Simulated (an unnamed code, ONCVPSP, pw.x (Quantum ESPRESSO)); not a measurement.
**Li: does the ONCV potential hold in the solid?**

* Element: lithium (Li)
* Generator: ONCVPSP 4.0.1.1 (patched build)
* Type: optimised norm-conserving Vanderbilt (ONCV)
* Functional: PBE
* Relativity: scalar-relativistic
* Frozen core: [He]
* Valence charge: 1
* Reference configuration: 2s0.5 (charge +0.5)
* Partial waves: 2s: rc 2.40 bohr, ncon 5, nbas 8, qcut 2.9 1/bohr, 1 projector; p scattering state at 0.06 Ha: rc 2.25 bohr, ncon 4, nbas 8, qcut 3.6 1/bohr, 3 projectors, debl 3.7 Ha; d scattering state at 0.03 Ha: rc 1.95 bohr, ncon 3, nbas 8, qcut 4.7 1/bohr, 2 projectors, debl 3.3 Ha
* Local potential: polynomial inside 1.80 bohr (lpopt 4, dvloc0 2 Ha)
* Core correction: Teter function, fcfact 2.75, rcfact 1.05

In the p channel the program set the typed energies aside and used 0.050, 3.750, 7.450 Ha.

Atomic tests: cutoffs needed: 2.5 Ha and 3.9 Ha (the cutoffs (Ha) at which the residual kinetic energy of the hardest occupied pseudo-wave falls to 1 and 0.1 mHa per electron) The cutoffs count occupied waves only; projector 2 of the p channel, the hardest unoccupied one, needs 45 Ha at the loose tolerance.; ghost test: no bound ghost flagged; no localised positive-energy state flagged; configuration tests: 1 of 2 tests not solved or not reliable.

Crystal test: fcc Li in pw.x 7.5, no spin, 13³ k-points, Fermi–Dirac smearing 0.01 Ry, cutoffs 50/200 Ry. The lattice is a test structure that the element need not adopt, and mesh and smearing are coarse.

pw.x input:

```
&control
  calculation='scf', prefix='x', pseudo_dir='./', outdir='./tmp', tstress=.true., disk_io='none'
/
&system
  ibrav=0, nat=1, ntyp=1, ecutwfc=50, ecutrho=200, nbnd=7,
  occupations='smearing', smearing='fd', degauss=0.01
/
&electrons
  conv_thr=1e-09, mixing_beta=0.4, electron_maxstep=70
/
ATOMIC_SPECIES
Li 1.0 Li.UPF
CELL_PARAMETERS angstrom
  0.00000000 2.16685863 2.16685863
  2.16685863 0.00000000 2.16685863
  2.16685863 2.16685863 0.00000000
ATOMIC_POSITIONS crystal
Li 0.0000 0.0000 0.0000
K_POINTS automatic
13 13 13 0 0 0
```

```bash
pw.x < Li.scf.in > Li.scf.out
```

**Question.** How does the run end?

**Answer.** It converges; the pressure is -0.85 GPa against -0.05 GPa from all-electron LAPW. This is a poor potential for the solid. Atomic configuration tests: 1 of 2 tests not solved or not reliable. The log shows:

```
Message from routine setup:
     using ibrav=0 with symmetry is DISCOURAGED, use correct ibrav instead
     lattice parameter (alat)  =       5.7909  a.u.
     unit-cell volume          =     137.3151 (a.u.)^3
     number of electrons       =         1.00
     number of Kohn-Sham states=            7
     kinetic-energy cutoff     =      50.0000  Ry
     charge density cutoff     =     200.0000  Ry
     scf convergence threshold =      1.0E-09
     Exchange-correlation= PBE
     number of k points=    84  Fermi-Dirac smearing, width (Ry)=  0.0100
     iteration #  1     ecut=    50.00 Ry     beta= 0.40
     total energy              =      -0.53503829 Ry
     estimated scf accuracy    <       0.00015176 Ry
     iteration #  2     ecut=    50.00 Ry     beta= 0.40
     total energy              =      -0.53506506 Ry
     estimated scf accuracy    <       0.00005675 Ry
     iteration #  3     ecut=    50.00 Ry     beta= 0.40
     total energy              =      -0.53506588 Ry
     estimated scf accuracy    <          7.4E-09 Ry
     iteration #  4     ecut=    50.00 Ry     beta= 0.40
     the Fermi energy is     0.3974 ev
!    total energy              =      -0.53506590 Ry
     estimated scf accuracy    <          5.9E-10 Ry
     smearing contrib. (-TS)   =      -0.00230783 Ry
     The total energy is F=E-TS. E is the sum of the following terms:
     one-electron contribution =       0.39817021 Ry
     hartree contribution      =       0.00072907 Ry
     xc contribution           =      -0.37181359 Ry
     ewald contribution        =      -0.55984375 Ry
     convergence has been achieved in   4 iterations
          total   stress  (Ry/bohr**3)                   (kbar)     P=       -8.50
     Message from routine punch:
     Nothing written, as per user request (disk_io='none')
```

Time and hardware: one of the runs behind this, made with ONCVPSP, needed 2.8 s (wall time) on one thread of Arm Neoverse V1. The command was `oncvpsp.x < Li.dat > Li.out`. The machine was shared, so the time is rough.
